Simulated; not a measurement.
AgF built on the CsCl prototype, relaxed with r2SCAN, was run under altered settings. All numbers are computed, without spin polarisation but where a row says otherwise.

```xyz
2
Lattice="2.9756 0.0000 0.0000 0.0000 2.9756 0.0000 0.0000 0.0000 2.9756" Properties=species:S:1:pos:R:3 pbc="T T T"
Ag    0.0000    0.0000    0.0000
F     1.4878    1.4878    1.4878
```

The base run's other keys:
```yaml
kpoints:
  mp_grid: { grid: [4, 4, 4] }
hamiltonian:
  xc: hse06
scf:
  occupations: { method: fermi_dirac, width: 0.02 }
  n_extra_bands: 4
```

It takes 21 iterations with 485 plane waves at 420 eV and 10 k points, and leaves a mean stress of +3.39 GPa. The gap over this mesh is 1.338 eV.

Outcomes, with energy and stress as changes against the base:
```csv
setting,outcome,ΔF (meV/atom),Δ mean stress (GPa),gap on the mesh (eV),iterations
"PBE hybrid, exx coeff 0.15, omega 0.5 1/Å",converged,–,+1.0,0.142,17
"PBE hybrid, exx coeff 0.05, omega 0.1 1/Å","converged, warned",–,+1.3,none,16
"PBE hybrid, exx coeff 1.0, omega 0.1 1/Å",converged,–,-4.8,9.659,31
"PBE hybrid, exx coeff 0.4, unscreened",converged,–,-1.6,3.786,25
```
A dash marks a value that wasn't obtained or can't be compared. Stress is positive in compression.

- PBE hybrid, exx coeff 0.15, omega 0.5 1/Å. That is 15 % exact exchange, screened with ω = 0.5 1/Å, against HSE06's 25 % screened at 0.208 1/Å. The mean stress moves by +1.0 GPa and the gap on the mesh by -1.195 eV (to 0.142). Totals of different functionals aren't comparable.
- PBE hybrid, exx coeff 0.05, omega 0.1 1/Å. That is 5 % exact exchange, screened with ω = 0.1 1/Å, against HSE06's 25 % screened at 0.208 1/Å. The mean stress moves by +1.3 GPa and the gap on the mesh by -1.545 eV (no gap is left). Totals of different functionals aren't comparable. The program warns that on this mesh the truncation of the exchange isn't bounded, so part of the change can be an error of the mesh. Warned: filled band counts differ across k points.
- PBE hybrid, exx coeff 1.0, omega 0.1 1/Å. That is 100 % exact exchange, screened with ω = 0.1 1/Å, against HSE06's 25 % screened at 0.208 1/Å. The mean stress moves by -4.8 GPa and the gap on the mesh by +8.322 eV (to 9.659). Totals of different functionals aren't comparable. The program warns that on this mesh the truncation of the exchange isn't bounded, so part of the change can be an error of the mesh.
- PBE hybrid, exx coeff 0.4, unscreened. That is 40 % exact exchange, at all ranges, against HSE06's 25 % screened at 0.208 1/Å. The mean stress moves by -1.6 GPa and the gap on the mesh by +2.448 eV (to 3.786). Totals of different functionals aren't comparable.

The runs are scalar-relativistic, without spin-orbit coupling.

The stress of a hybrid is loosely converged in these runs.

The meshes of the hybrids are coarse, so their gaps aren't converged to the digits shown.

Run times: 5 timed runs behind this (inputs of 2 atoms) needed 9.3 to 16 s of wall time each (median 11 s), on 4 threads (processor not recorded). Of these: HSE06 single point, 11 s. Launch command: `dft run input.yaml --threads 4 --pin off --max-ram 3686MiB --backend cpu --events-out ev --progress --plain --runs-dir out`. The program was a development build.
